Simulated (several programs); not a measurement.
**Many methods on one cell: LaP (honeycomb monolayer)**

LaP (honeycomb monolayer), relaxed with r2SCAN in the unnamed code, was computed with several methods. The sheet's in-plane cell has a = 4.820 Å, b = 4.820 Å (γ = 120.0°), and its outermost atoms lie 0.00 Å apart along the normal. Around La lie 3 P at 2.78 Å; around P lie 3 La at 2.78 Å. Spin-unpolarised throughout. Whether this structure exists isn't addressed.

```
La P
1.0
     4.82032    0.00000    0.00000
    -2.41016    4.17452    0.00000
     0.00000    0.00000   24.60000
La P
1 1
Cartesian
  0.0000 2.7830 8.1993
  2.4102 1.3915 8.2007
```
The sheet repeats along a and b alone.

Gaps and times are for a single point on this cell. Times are rough, from shared hosts (AMD EPYC 7R13 Processor; Arm Neoverse V2; NVIDIA H100 80GB HBM3), and each method has its own mesh and cell size. A dagger marks a closed or tiny gap in a crystal that DFT finds insulating: a failure of the method or a wrong SCF state. PM6 (MOPAC), PM7 (MOPAC), GFN1-xTB (tblite), GFN2-xTB (tblite) treat a cluster of cells at its zone centre, which samples few k points: where these miss a band edge, the gap comes out too large for that reason alone. Gaps from k meshes are read at a limited set of points (mesh, symmetry points, PBE's band edges), so each method's own least gap may be somewhat smaller. xTB and the PM methods were fitted mostly to molecules, and can miss a solid's gap by electronvolts. Times of the plane-wave ladder aren't listed, since it ran on unlike processors and cards. d marks a direct gap, i an indirect one (no mark: not told apart), a dash a value that wasn't computed or didn't pass its checks.

```
                              method              kind  gap (eV)  atoms computed  processor time
                         PM7 (MOPAC)    semi-empirical      7.50         cluster               –
                         PM6 (MOPAC)    semi-empirical      7.05         cluster               –
                   GFN1-xTB (tblite)     tight binding     0.00†         cluster               –
                   GFN2-xTB (tblite)     tight binding     0.06†         cluster               –
light PBE (260 eV and a coarse mesh)  light plane-wave    1.21 i               2             2 s
                                 LDA         semilocal    1.13 i               2               –
                                 PBE         semilocal    1.20 i               2               –
                             PBE+SOC         semilocal    1.10 i               2               –
                              r2SCAN         semilocal    1.58 i               2               –
                                PBE0            hybrid    2.65 i               2               –
                               HSE06            hybrid    1.94 i               2               –
                             r2SCANh            hybrid    2.08 i               2               –
                        Hartree-Fock    exact exchange    6.32 i               2               –
                           HSE06+SOC            hybrid    1.83 i               2               –
```

Against HSE06 (1.94 eV) and with closed or daggered gaps left aside, the nearest gap at the points sampled is that of HSE06+SOC (-0.11 eV) and the farthest that of PM7 (MOPAC) (+5.56 eV). HSE06 is only a yardstick of convenience, and nearness to it can be luck.

Runs without a result: GLLB-SC (GPAW) (single point), PBE/single zeta (GPAW) (single point).

Only the rows marked +SOC include spin-orbit coupling.
